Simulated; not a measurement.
Two states of YCrO$_{3}$

```
O Cr Y
1.0
     7.32653    0.00000    0.00000
     0.00000    3.66326    0.00000
     0.00000    0.00000    3.66326
O Cr Y
6 2 2
Direct
  0.25000 0.00000 0.00000
  0.75000 0.00000 0.00000
  0.00000 0.50000 0.00000
  0.50000 0.50000 0.00000
  0.00000 0.00000 0.50000
  0.50000 0.00000 0.50000
  0.00000 0.00000 0.00000
  0.50000 0.00000 0.00000
  0.25000 0.50000 0.50000
  0.75000 0.50000 0.50000
```

Level: PBE; 420 eV; 3×6×6 Γ-centred mesh; fermi-dirac occupations (width 0.1 eV); the program, fixed geometry.

State A: Cr7 down, Cr8 up (collinear spin). State B: Cr7 up, Cr8 up (collinear spin).

Which state is lower, and how do they differ?

State A is lower by 27.9 meV an atom at zero smearing; in free energy at this smearing B lies +26.7 meV an atom from A.

| state | free energy (meV/atom) | largest moment in a small sphere (μB) | net moment (μB/cell) | gap on mesh (eV) | pressure (GPa) | largest force (eV/Å) |
| --- | --- | --- | --- | --- | --- | --- |
| A | 0.0 | 1.98 | 0.00 | metal | 29.4 | 0.00 |
| B | 26.7 | 2.00 | 5.71 | metal | 30.5 | 0.00 |

Origin: a known structure type with other elements, at an estimated volume, so it need not be a known compound. Caveats: semilocal functionals often miss the gap of such magnets; atoms or cell far from equilibrium.

Cost: of two timed runs behind this (inputs of 10 atoms), the shorter needed 48 s of wall time and the longer 1.8 min, on 2 threads (processor not recorded). The program was a development build.
